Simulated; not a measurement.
Structures of Cd₃O: which is lowest?

Plane-wave DFT with scalar-relativistic PAW potentials, cutoff 500 eV, Γ-centred meshes chosen by cell and gap, Gaussian smearing with energies taken to zero width. Every cell was relaxed (cell and atoms) in a run of its own, within the symmetry of its start. Functional: r2SCAN.

Relaxed structures (starts from databases or built by putting these elements on another compound's sites):
A. R-3c, 8 atoms in the computed cell, a = 5.798 Å, c = 14.993 Å; sites (symmetry × multiplicity) Cd .2 × 18, O -3. × 6; start: built
B. Pm-3n, 8 atoms in the computed cell, a = 5.255 Å; sites (symmetry × multiplicity) Cd -4m.2 × 6, O m-3. × 2; start: built

Q: Rank them by energy. Could pressure change the order?

A:
```tsv
structure	group	E − E(lowest) (meV/atom)	V (Å³/atom)	gap on mesh (eV)
A	R-3c	0.0	18.19	0.00
B	Pm-3n	459	18.14	0.00
```

A is lowest, 459 meV/atom under B. The two lowest differ in volume by under 3 %, too little for a first-order estimate of what pressure does to that pair (other pairs aren't weighed here); with rigid cells even 3 % in favour of the higher one would need about 135 GPa. Other structures may lie lower than all of these, and vibrations aren't counted.

Spin polarisation was left out, and a magnetic state may lie lower.

Run times: of two timed runs behind this (r2SCAN cell relaxation; inputs of 8 atoms), the shorter needed 6.1 min of wall time and the longer 11 min, on one thread (processor not recorded). Launch command: `dft run input.yaml --threads 1 --pin off --max-ram 2560MiB --backend cpu --events-out ev --progress --plain --runs-dir out`. The program was a development build.
